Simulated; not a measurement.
# Photoemission of the MXene Sc2C1 with OH ends, part 4 of 4

What would XPS and angle-resolved spectra of the MXene Sc2C1 with OH ends look like?

DFT, PBE, plane-wave PAW, default files, scalar-relativistic (the session's first sound run).

So far, ionisation potential, upper face (eV): step 2 (relaxation) 1.59; step 3 (bands by layer) 1.59.

## Step 5: With RPBE

This step: DFT, RPBE, plane-wave PAW, default files, scalar-relativistic.

The run is repeated with RPBE on the same cell, to see how much the levels hang on the functional.

Contents of input.yaml:

```yaml
crystal:
  lattice:
    - [6.6085257111, 0.0, 0.0]
    - [-3.3042628555, 5.7231511473, 0.0]
    - [0.0, 0.0, 21.86]
  atoms:
    - { symbol: H, position: [0.0, 0.0, 0.6585474669] }
    - { symbol: H, position: [0.0, 0.5, 0.6585474669] }
    - { symbol: H, position: [0.5, 0.0, 0.6585474669] }
    - { symbol: H, position: [0.5, 0.5, 0.6585474669] }
    - { symbol: O, position: [0.0, 0.0, 0.6142843258] }
    - { symbol: O, position: [0.0, 0.5, 0.6142843258] }
    - { symbol: O, position: [0.5, 0.0, 0.6142843258] }
    - { symbol: O, position: [0.5, 0.5, 0.6142843258] }
    - { symbol: Sc, position: [0.3333333333, 0.6666666667, 0.5577610717] }
    - { symbol: Sc, position: [0.3333333333, 0.1666666667, 0.5577610717] }
    - { symbol: Sc, position: [0.8333333333, 0.6666666667, 0.5577610717] }
    - { symbol: Sc, position: [0.8333333333, 0.1666666667, 0.5577610717] }
    - { symbol: C, position: [0.1666666667, 0.3333333333, 0.5] }
    - { symbol: C, position: [0.1666666667, 0.8333333333, 0.5] }
    - { symbol: C, position: [0.6666666667, 0.3333333333, 0.5] }
    - { symbol: C, position: [0.6666666667, 0.8333333333, 0.5] }
    - { symbol: Sc, position: [0.0, 0.0, 0.4422389283] }
    - { symbol: Sc, position: [0.0, 0.5, 0.4422389283] }
    - { symbol: Sc, position: [0.5, 0.0, 0.4422389283] }
    - { symbol: Sc, position: [0.5, 0.5, 0.4422389283] }
    - { symbol: O, position: [0.3333333333, 0.6666666667, 0.3857156742] }
    - { symbol: O, position: [0.3333333333, 0.1666666667, 0.3857156742] }
    - { symbol: O, position: [0.8333333333, 0.6666666667, 0.3857156742] }
    - { symbol: O, position: [0.8333333333, 0.1666666667, 0.3857156742] }
    - { symbol: H, position: [0.3333333333, 0.6666666667, 0.3414525331] }
    - { symbol: H, position: [0.3333333333, 0.1666666667, 0.3414525331] }
    - { symbol: H, position: [0.8333333333, 0.6666666667, 0.3414525331] }
    - { symbol: H, position: [0.8333333333, 0.1666666667, 0.3414525331] }
kpoints:
  mp_grid: { grid: [6, 6, 1] }
scf:
  occupations: { method: fermi_dirac, width: 0.05 }
  n_extra_bands: 21
hamiltonian:
  xc: rpbe
  pseudopotentials: { kind: paw }
output:
  forces: true
  write_potential: true
  volumetric_format: []
  eigenstates:
    kpoints:
      - [-0.33333333, -0.33333333, 0.0]
      - [-0.375, -0.375, 0.0]
      - [-0.41666667, -0.41666667, 0.0]
      - [-0.45833333, -0.45833333, 0.0]
      - [0.5, 0.5, 0.0]
      - [0.45833333, 0.45833333, 0.0]
      # [... 29 more points ...]
      - [-0.25, 0.5, 0.0]
      - [-0.29166667, -0.41666667, 0.0]
    e_range: [-8.0, 4.0]
    unfold:
      supercell_matrix: [[2, 0, 0], [0, 2, 0], [0, 0, 1]]
      layers:
        axis: 3
        edges: [0.15847, 0.432516, 0.432616, 0.567381, 0.567481, 0.841528]
```

Launch:

```sh
dft run input.yaml --threads 4 --pin off --max-ram 14336MiB --backend cpu --events-out ev --progress --plain --runs-dir out
```

Numbers of over 12 decimals in the logs are rounded to 6 here.

Output:

```text
[...]
Crystal: 28 atoms, lattice volume = 826.780 Å³
Basis set: ecut = 420 eV, 16105 PW (Γ), exchange–correlation on 90×90×300 points (8 copies of the dense FFT grid, shifted against one another)
Bands: 101, of which v1, the nominal top of the filled ones, is band 80 counted from 1 (79 counted from 0)
Symmetry: 48 space group operations
[...]
k-points: 7 of 36
[...]
SCF iter   1: F=—  HF=-22833.854029 eV  |F-HF|=—  |Δ(HF+E_count)|=         —  Δρ=3.78e-3  dr2=2.61e-1  ethr=1.77e-3  ⟨swp⟩=15.1  Hψ=4391  notcnv=0  defer=9
[...]
SCF iter   8: F=-22833.764901 eV  HF=-22833.764901 eV  |F-HF|=1.58e-7  |Δ(HF+E_count)|=   4.43e-7  Δρ=3.43e-6  dr2=8.02e-8  ethr=6.25e-11  ⟨swp⟩=46.6  Hψ=7530  notcnv=0
the search or the solves at the SCF's close seem to have found levels that the self-consistency loop had missed (the run counts 2). By its estimate they hold under 1e-12 electrons; where the run keeps them, the occupations were computed again with them
SCF 1 converged in 8 iterations: F = -22833.764901 eV  dr2 = 8.02e-8
[...]
SCF converged after 8 iterations
Free energy (F): -22833.764901 eV
[...]
Internal energy: -22833.762253 eV  (E = F + TS)
E sigma→0 (E₀):  -22833.763577 eV
Entropy (-TS):   -0.002648 eV (-0.095 meV/atom)
Fermi energy:    2.249283 eV
[...]
--- Forces (eV/Å), atoms counted from 1 ---
  atom   1  H      0.00000000     0.00000000     0.01065876
  atom   2  H      0.00000000     0.00000000     0.01065876
  atom   3  H      0.00000000     0.00000000     0.01065876
  atom   4  H     -0.00000000     0.00000000     0.01065876
  atom   5  O     -0.00000000     0.00000000     0.21019558
  atom   6  O     -0.00000000     0.00000000     0.21019558
  atom   7  O      0.00000000     0.00000000     0.21019558
  atom   8  O      0.00000000     0.00000000     0.21019558
  atom   9  Sc     0.00000000    -0.00000000     0.00465495
  atom  10  Sc    -0.00000000    -0.00000000     0.00465495
  atom  11  Sc    -0.00000000    -0.00000000     0.00465495
  atom  12  Sc     0.00000000    -0.00000000     0.00465495
  atom  13  C      0.00000000     0.00000000     0.00000000
  atom  14  C      0.00000000    -0.00000000     0.00000000
  atom  15  C      0.00000000    -0.00000000     0.00000000
  atom  16  C     -0.00000000    -0.00000000     0.00000000
  atom  17  Sc     0.00000000     0.00000000    -0.00465495
  atom  18  Sc     0.00000000     0.00000000    -0.00465495
  atom  19  Sc    -0.00000000     0.00000000    -0.00465495
  atom  20  Sc    -0.00000000     0.00000000    -0.00465495
  atom  21  O     -0.00000000    -0.00000000    -0.21019558
  atom  22  O     -0.00000000    -0.00000000    -0.21019558
  atom  23  O     -0.00000000    -0.00000000    -0.21019558
  atom  24  O     -0.00000000    -0.00000000    -0.21019558
  atom  25  H      0.00000000    -0.00000000    -0.01065876
  atom  26  H     -0.00000000    -0.00000000    -0.01065876
  atom  27  H     -0.00000000    -0.00000000    -0.01065876
  atom  28  H     -0.00000000    -0.00000000    -0.01065876
  max |Σ_I F_I| component: 5.83e-16 eV/Å
--- Band table (eV; the first three rows and the last of 7) ---
  k-point 0: bands = [... 76 lower, 1.6388, 1.6388, 2.0625, 2.0625, 2.3792, 2.5298, 2.9008, 2.9008, ... 17 higher]
  k-point 1: bands = [... 76 lower, 1.3745, 1.6459, 1.7540, 2.0010, 2.5413, 2.6190, 2.9895, 3.2393, ... 17 higher]
  k-point 2: bands = [... 76 lower, 1.0733, 1.1674, 1.6761, 1.8686, 2.8875, 2.9156, 3.2356, 3.9014, ... 17 higher]
  k-point 6: bands = [... 76 lower, 1.0845, 1.3589, 1.3589, 1.3589, 3.6788, 3.6788, 3.6788, 3.8038, ... 17 higher]
```

Run time: 49 s. Hardware: 4 threads of Arm Neoverse V2, shared host; peak memory 2.8 GiB; 3.2 min of CPU time.

Numbers from this step:

* free energy: -22833.7649 eV
* energy at zero smearing: -22833.7636 eV
* smearing term TS: 0.002648 eV
* Fermi energy: 2.249 eV
* gap on the k-mesh: 0.3167 eV
* ionisation potential, upper face: 1.563 eV
* upper vacuum level less the lowest empty level (Kohn–Sham affinity): 1.246 eV
* ionisation potential, lower face: 1.563 eV

A(k,E), total over k along the path and E. Zero: valence-band maximum.

Ten even steps from '0' (0.0 eV⁻¹) to '9' (6.5 eV⁻¹), each cell a mean:
```
024455344678888632103200000021
000134345433333441031000000200
000001410122222213420000002000
000000043000000014322100110000
000000002542113440000122100000
000000000024653100000000000000
000000002244444322221111000000
000011221210001210011122321000
222443343100000024222222234322
332112211222122221210000000133
222221000000100000012222222222
000000000000000000000000000000
000000000000000000000000000000
000000000001110000000000000000
000134556899999875555554442000
555432354310001234421000113555
555554210000000000234332234555
000000000000000000000123221000
000000000000000000000000000000
000000000000000000000000000000
000000000000000000000000000000
000000000000000000000000000000
```
Columns: k along the path (Å⁻¹) from 0 to 3.00; rows upwards: E (eV) from -7.51 to 2.84.

Peaks of A(k,E) at the labelled points: for each region the eleven nearest the zero at most, each over 6 % of that point's highest, less those above the energy where the solved bands run out; weight and spread sum the levels within three half widths or 0.3 eV, so near peaks share levels. Peaks of the spectral function, the first 40 of 53 rows:

| point | weight on | E (eV) | A (1/eV) | weight near the peak | rms spread of levels (eV) |
| --- | --- | --- | --- | --- | --- |
| K | total | -4.91 | 8.364 | 2 | 0.004 |
| K | total | -4.57 | 8.369 | 2 | 0 |
| K | total | -1.83 | 7.996 | 2 | 0 |
| K | total | -0.97 | 4.045 | 1 | 0 |
| K | top | -4.91 | 3.981 | 0.953 | 0.004 |
| K | top | -4.57 | 3.996 | 0.956 | 0 |
| K | top | -1.83 | 0.474 | 0.117 | 0 |
| K | top | -0.97 | 0.285 | 0.07 | 0 |
| K | middle | -1.83 | 7.044 | 1.765 | 0 |
| K | middle | -0.97 | 3.472 | 0.859 | 0 |
| Γ | total | -3.99 | 11.19 | 4 | 0.053 |
| Γ | total | -3.93 | 11.18 | 4 | 0.053 |
| Γ | total | -1.81 | 4.029 | 1 | 0 |
| Γ | total | 0.01 | 8.314 | 2 | 0 |
| Γ | total | 0.33 | 5.398 | 2 | 0.075 |
| Γ | total | 0.47 | 5.151 | 2 | 0.075 |
| Γ | total | 1.59 | 4.185 | 1 | 0 |
| Γ | total | 2.33 | 4.97 | 4 | 0.125 |
| Γ | total | 2.61 | 11.44 | 4 | 0.125 |
| Γ | top | -3.99 | 5.165 | 1.864 | 0.053 |
| Γ | top | -3.93 | 5.237 | 1.864 | 0.053 |
| Γ | top | -1.81 | 0.502 | 0.122 | 0 |
| Γ | top | 0.01 | 0.789 | 0.155 | 0 |
| Γ | top | 0.33 | 2.273 | 0.905 | 0.075 |
| Γ | top | 0.47 | 2.214 | 0.905 | 0.075 |
| Γ | top | 1.59 | 0.423 | 0.094 | 0 |
| Γ | top | 2.31 | 1.077 | 0.417 | 0.125 |
| Γ | top | 2.59 | 1.872 | 0.717 | 0.133 |
| Γ | middle | -3.99 | 0.852 | 0.271 | 0.05 |
| Γ | middle | -1.81 | 3.018 | 0.756 | 0 |
| Γ | middle | 0.01 | 6.695 | 1.689 | 0 |
| Γ | middle | 2.61 | 7.497 | 2.038 | 0.036 |
| M | total | -5.33 | 4.397 | 2 | 0.115 |
| M | total | -5.09 | 4.448 | 2 | 0.115 |
| M | total | -4.09 | 7.61 | 2 | 0.018 |
| M | total | -2.29 | 4.026 | 1 | 0 |
| M | total | -0.97 | 4.091 | 1 | 0 |
| M | total | -0.43 | 4.04 | 1 | 0 |
| M | total | 0.85 | 3.97 | 1 | 0 |
| M | top | -5.33 | 1.992 | 0.93 | 0.115 |

From the valence-band maximum. Planar mean, electrostatic potential against z:

| z (Å) | planar mean, electrostatic potential (eV) |
| --- | --- |
| 0.0 | 1.56 |
| 0.5 | 1.56 |
| 1.0 | 1.56 |
| 1.5 | 1.56 |
| 2.0 | 1.56 |
| 2.5 | 1.56 |
| 3.0 | 1.56 |
| 3.5 | 1.56 |
| 4.0 | 1.56 |
| 4.5 | 1.56 |
| 5.0 | 1.55 |
| 5.5 | 1.54 |
| 6.0 | 1.50 |
| 6.5 | 1.38 |
| 7.0 | 0.927 |
| 7.5 | -0.525 |
| 8.0 | -1.43 |
| 8.5 | -5.07 |
| 9.0 | -5.80 |
| 9.5 | -11.7 |
| 10.0 | -9.21 |
| 10.5 | -4.65 |
| 11.0 | -6.26 |
| 11.5 | -4.72 |
| 12.0 | -11.1 |
| 12.5 | -10.1 |
| 13.0 | -5.44 |
| 13.5 | -4.53 |
| 14.0 | -0.107 |
| 14.5 | -0.499 |
| 15.0 | 1.12 |
| 15.5 | 1.43 |
| 16.0 | 1.51 |
| 16.5 | 1.54 |
| 17.0 | 1.55 |
| 17.5 | 1.56 |
| 18.0 | 1.56 |
| 18.5 | 1.56 |
| 19.0 | 1.56 |
| 19.5 | 1.56 |
| 20.0 | 1.56 |
| 20.5 | 1.56 |
| 21.0 | 1.56 |
| 21.5 | 1.56 |

Levels are drawn here with a half width of 0.08 eV, so heights of A(k,E) don't compare between steps with other widths.

The two runs compared:

| quantity | this run | base run | difference |
| --- | --- | --- | --- |
| ionisation potential, upper face (eV) | 1.5631 | 1.5861 | -0.0230 |
| upper vacuum level less the lowest empty level (Kohn–Sham affinity) (eV) | 1.2464 | 1.1279 | 0.119 |
| gap on the k-mesh (eV) | 0.31674 | 0.45820 | -0.141 |

One result that differs is the gap on the k-mesh, 0.317 eV against 0.458 eV.

## Step 6: Results

* ionisation potential: 1.59 eV
* electron affinity (Kohn–Sham): 1.13 eV
* Sc 3d centre of the filled part above −10 eV, from the plotted curve, layer 3: -3.02 eV

What this shows: The valence top of the MXene Sc2C1 with OH ends lies 1.59 eV below the vacuum and the lowest empty level 1.13 eV. At 21.2 eV the valence spectrum has its highest listed peaks within 10.8 eV at 1.0 eV (C 2p), 1.9 eV (C 2p), 4.2 eV (O 2p), 4.9 eV (O 2p) and 8.1 eV (O 2p). At 1486.7 eV the valence spectrum has its highest listed peaks within 13 eV at 4.2 eV (O 2p), 4.9 eV (O 2p) and 8.1 eV (mixed, C 2s leading), and the deeper Sc 3p line at 27.2 eV is higher still (without the spin–orbit splitting that a measurement shows). The shell named is the one with most of the intensity, cross sections included, not always the one with most states there. With RPBE, the ionisation potential moves from 1.59 to 1.56 eV. The affinity uses the Kohn–Sham gap, which is too small, so the true affinity is lower and the true ionisation potential usually higher.

[Logs are printed without paths, hosts, clocks, repeated set-up lines and the standing remarks that a program may print on its own settings, such as how far it seeks lower states.]

[Hosts, paths, dates, database ids (printed as entryN), source tags and the programs' standing remarks are cut or masked in the printed files.]

[Maps of the electrostatic potential energy from the program leave out the sawtooth potential of an applied field or a dipole correction, so their vacuum need not be flat; work functions include it.]
